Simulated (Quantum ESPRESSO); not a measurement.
CuF2, 3 atoms in the cell. It takes space group R-3m (No. 166, trigonal). Conventional cell: a = 3.027 Å, b = 3.027 Å, c = 13.726 Å, α = 90.00°, β = 90.00°, γ = 120.00°. Cu (site symmetry -3m) has 6 F at 2.07 Å as nearest neighbours. Around F (site symmetry 3m) lie 3 Cu at 2.07 Å. The cell was built by a generator and needn't be a form met in nature.

- Program: Quantum ESPRESSO 7.5
- Task: single point
- Functional: PBEsol
- Potentials or basis: PseudoDojo 0.4.1 SR PBEsol standard
- Cutoff: 1252 eV
- Density cutoff: 5007 eV
- k mesh: 6 × 6 × 6
- Occupations: gaussian, width 0.05 eV
- Spin: no spin polarisation
- Hubbard terms: Cu d U = 5 eV
- Hubbard projectors: atomic
- Double: 1
- Start of the occupations: atomic
- Moments locked: none
- Magnetic state asked for: nm
- Formal shell electrons: 1 d9
- SCF threshold: 1.2e-07 Ry
- Most SCF iterations: 100
- Mixing ndim: 20
- Mixing beta: 0.7

Potentials or basis: PseudoDojo 0.4.1 SR PBEsol standard.

Run with:

```sh
$ OMP_NUM_THREADS=1 mpirun -n 2 pw.x -nk 2 -in pw.in > pw.out
```

Hardware: 2 MPI ranks on Arm Neoverse V2, with other jobs on the host.

Question: How long does it take, and how much memory?

Answer: Wall time 42 s on 2 MPI ranks on Arm Neoverse V2 (shared host), peak memory 0.24 GiB a rank. Counts: scf iterations 8, k pools 2, bands 27, k points 32, g dense 29213.
